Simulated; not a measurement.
Computed properties of Ga4BiAs3 (ordering on zincblende)

All numbers come from a plane-wave code. These are computed values for a non-magnetic cell that may be hypothetical; none is a measurement.

The cell is an ordered 8-atom cell of Ga4BiAs3 on the zincblende lattice (R3m); cell and atoms were relaxed with r2SCAN. Space group R3m (No. 160), trigonal; a = 4.130 Å, c = 40.559 Å in the conventional setting, 24.96 Å³ an atom. Around As lie 4 Ga at 2.44–2.51 Å; around As lie 4 Ga at 2.46–2.50 Å; around As lie 4 Ga at 2.47–2.50 Å; around Bi lie 4 Ga at 2.64–2.75 Å; around Ga lie 4 As at 2.46–2.51 Å; around Ga lie 4 As at 2.47–2.50 Å; around Ga lie 3 As at 2.50 Å and 1 Bi at 2.75 Å; around Ga lie 1 As at 2.44 Å and 3 Bi at 2.64 Å.

```
As Bi Ga
1.0
     2.06494    1.19219   13.51961
    -2.06494    1.19219   13.51961
     0.00000   -2.38439   13.51961
As Bi Ga
3 1 4
Cartesian
  0.0000 0.0000 0.1587
  0.0000 0.0000 30.4283
  0.0000 0.0000 20.1320
  0.0000 0.0000 10.1072
  0.0000 0.0000 27.9676
  0.0000 0.0000 17.6607
  0.0000 0.0000 7.3620
  0.0000 0.0000 38.2792
```

Band edges at fixed r2SCAN geometry:
```json
{"level": "PBE", "k mesh": "8×8×8", "gap (eV)": "none (overlap 0.09)", "kind": "–", "edges": "–", "least direct gap (eV)": "–"}
{"level": "PBE+SOC", "k mesh": "8×8×8", "gap (eV)": "none (overlap 0.27)", "kind": "–", "edges": "–", "least direct gap (eV)": "–"}
{"level": "r2SCAN", "k mesh": "8×8×8", "gap (eV)": "none (overlap 0.03)", "kind": "–", "edges": "–", "least direct gap (eV)": "–"}
```
All runs use a smearing of 0.02 eV.
Wave cutoffs: 420 eV, 500 eV (r2SCAN).

With r2SCAN the bands overlap by 0.03 eV (counted from 1, band 56 peaks at T and band 57 bottoms out at F): no gap. PBE+SOC gives no gap: the lowest nominally empty band dips 0.27 eV below the top of the last filled one (its bottom at Γ, the top at k = (1/4, 1/4, 3/8)), so the cell is a metal or semimetal at this level.

No level opens a gap, but no hybrid is among them, and semilocal functionals can close a real gap.

Only the levels marked +SOC include spin-orbit coupling.

Coordinates of k points refer to the reciprocal vectors of the primitive cell of the runs.

Timing: 5 timed runs behind this (inputs of 8 atoms) needed 21 s to 2.6 min of wall time each (median 70 s), on 2 threads of AMD EPYC 7R13 (Zen 3), plus one NVIDIA H100 GPU for one of the runs. Of these: PBE band structure, 46 s on 2 threads; r2SCAN single point, 70 s on 2 threads; PBE relaxation, 81 s on 2 threads; r2SCAN relaxation, 2.6 min on 2 threads. Launch command of the longest: `dft run input.yaml --threads 2 --pin off --max-ram 29491MiB --backend cpu --events-out ev --progress --plain --runs-dir out`. This isn't a like-for-like benchmark. The hosts were shared, so the times are rough. The program was a development build.
